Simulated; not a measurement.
AgI in the zincblende structure, relaxed with r2SCAN, was run in a PAW code under altered settings. All numbers are computed, without spin polarisation but where a row says otherwise.

```xyz
2
Lattice="0.0000 3.2886 3.2886 3.2886 0.0000 3.2886 3.2886 3.2886 0.0000" Properties=species:S:1:pos:R:3 pbc="T T T"
Ag    0.0000    0.0000    0.0000
I     1.6443    1.6443    1.6443
```

The base run's other keys:
```yaml
kpoints:
  mp_grid: { grid: [4, 4, 4] }
hamiltonian:
  xc: r2scan
scf:
  occupations: { method: fixed }
  n_extra_bands: 4
```

It takes 6 iterations with 1807 plane waves at 500 eV and 8 k points, and leaves a mean stress of +0.10 GPa. The gap over this mesh is 1.820 eV. It ran on 4 threads of Arm Neoverse N1, with other jobs on the host.

Outcomes, with energy and stress as changes against the base:
```
                                               setting            outcome  ΔF (meV/atom)  Δ mean stress (GPa)  gap on the mesh (eV)  iterations  wall time
                scf.occupations: methfessel_paxton 0.5  converged, warned           +0.1                 0.00                 1.820           6      2.3 s
              hamiltonian.xc: lda (cutoff then 420 eV)          converged              –                -3.28                 1.049           6        1 s
                scf.occupations: methfessel_paxton 0.2          converged            0.0                 0.00                 1.820           6      2.4 s
              scf.occupations: methfessel_paxton 0.001          converged            0.0                 0.00                 1.820           6      2.4 s
                  scf.convergence.dr2_threshold: 1e-12          converged            0.0                 0.00                 1.820           9      2.8 s
                      scf.mixing.preconditioner: resta          converged            0.0                 0.00                 1.820           7      2.4 s
hamiltonian.pseudopotentials: nc (cutoff then 1230 eV)          converged              –                -0.01                 1.824           7      7.5 s
                                    basis.ecutwfc: 500          converged            0.0                 0.00                 1.820           6      2.3 s
                             scf.occupations: cold 0.2          converged            0.0                 0.00                 1.820           6      2.4 s
                     scf.occupations: fermi_dirac 0.05          converged            0.0                 0.00                 1.820           6      2.4 s
                                    basis.ecutwfc: 750          converged           -1.5                 0.00                 1.820           6      3.4 s
                                    basis.ecutwfc: 250  converged, warned          +1200                +0.56                 1.826           7      1.1 s
                                    basis.ecutwfc: 900          converged           -1.8                 0.00                 1.820           6      3.9 s
                                     basis.ecutwfc: 40  converged, warned       +1236488             -2717.83                  none           8     0.71 s
```
A dash marks a value that wasn't obtained or can't be compared. Stress is positive in compression. The base took 3 s.

- scf.occupations: methfessel_paxton 0.5. Energy, stress and gap stay within 1 meV an atom, 0.1 GPa and 0.005 eV of the base. The term −TS is +0.8 meV an atom, of a sign that arises since this scheme's broadening is partly negative. Warned: smearing energy in gap.
- hamiltonian.xc: lda. The cutoff follows the functional, from 500 to 420 eV. The mean stress moves by -3.28 GPa and the gap on the mesh by -0.771 eV (to 1.049). It's another functional on the same cell, so totals aren't comparable.
- basis.ecutwfc: 250. 609 plane waves in place of 1807. The free energy moves by +1200 meV an atom, the mean stress by +0.56 GPa and the gap on the mesh by +0.006 eV (to 1.826). The basis is too small: these are errors of the cutoff. Warned: cutoff below recommended.
- basis.ecutwfc: 900. 4285 plane waves in place of 1807. The free energy moves by -1.8 meV an atom, the mean stress by 0.00 GPa and the gap on the mesh by 0.000 eV (to 1.820). The base cutoff was converged to that degree.
- basis.ecutwfc: 40. 51 plane waves in place of 1807. The free energy moves by +1236488 meV an atom, the mean stress by -2717.83 GPa and the gap on the mesh by -7.292 eV (no gap is left). The basis is too small: these are errors of the cutoff. Warned: band overlap at count, cutoff below recommended, metallic iterate, unresolved pair at count.

Within 1 meV an atom, 0.1 GPa and 0.005 eV of the base stay: scf.occupations: methfessel_paxton 0.5; scf.occupations: methfessel_paxton 0.2; scf.occupations: methfessel_paxton 0.001; scf.convergence.dr2_threshold: 1e-12; scf.mixing.preconditioner: resta; basis.ecutwfc: 500; scf.occupations: cold 0.2; scf.occupations: fermi_dirac 0.05.

Spin-orbit coupling is left out, which matters wherever the heavy atoms make up the band edges.
